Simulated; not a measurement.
The elements of this relaxed trial crystal are hidden behind letters.

```
lattice vectors (Å)
  -2.0393    2.0393    5.2323
   2.0393   -2.0393    5.2323
   2.0393    2.0393   -5.2323
fractional positions
X 0.0000 0.0000 0.0000
Z 0.3272 0.3272 0.0000
Z 0.6728 0.6728 0.0000
Q 0.7500 0.2500 0.5000
Q 0.2500 0.7500 0.5000
```

All numbers below come from DFT PBE, scalar-relativistic, plane waves, PAW. Cutoff 420 eV, Γ-centred 14×14×14 mesh (5-atom cell), Gaussian smearing of 0.10 eV, no spin polarisation.

```
Space group                                 : I4/mmm (No. 139)
Conventional cell                           : a = 4.079 Å, c = 10.465 Å
Volume per atom                             : 17.41 Å³
Density                                     : 4.78 g/cm³
Formation energy                            : −0.94 eV/atom
Gap on the 14×14×14 mesh of the 5-atom cell : 0 eV (a metal)
```

Energies are uncorrected and count from the elements' standard states at the same level.

Task: X is an s-block element of period 4, Z is a d-block element of period 5 and Q is a p-block element of period 2. Which elements are they?

Result: X = Ca, Z = Zr, Q = N, so the formula is CaZr2N2. Density times volume gives a mean mass of 4.78 × 17.41/1.6605 = 50.1 u per atom, and this set has 50.1 u. Among the elements that the hints allow, noble gases aside, only these give it. Ca is surrounded by 8 N at 3.32 Å and 10 Zr at 3.40–3.42 Å; around Zr lie 4 N at 2.19 Å, 4 Zr at 3.31 Å and 5 Ca at 3.40–3.42 Å; N is surrounded by 4 Zr at 2.19 Å, 4 N at 2.88 Å and 4 Ca at 3.32 Å.

Symmetry constrained the relaxation, so the result can be a saddle point. Another cell of CaZr2N2 relaxed alike, in P-3m1, lies 199 meV/atom lower, so this cell isn't the stable form at this level.

Wall-clock times with 5 atoms in the input, where recorded: PBE single point (2 runs), 11 to 29 s each; PBE cell relaxation (3 runs), 88 s to 4.5 min each. They ran on one thread of Intel Xeon at 2.5 GHz (Skylake/Cascade Lake). Launch command: `dft run input.yaml --threads 1 --pin off --max-ram 2560MiB --backend cpu --events-out ev --progress --plain --runs-dir out`. This isn't a like-for-like benchmark. The hosts were shared, and the program was a development build.
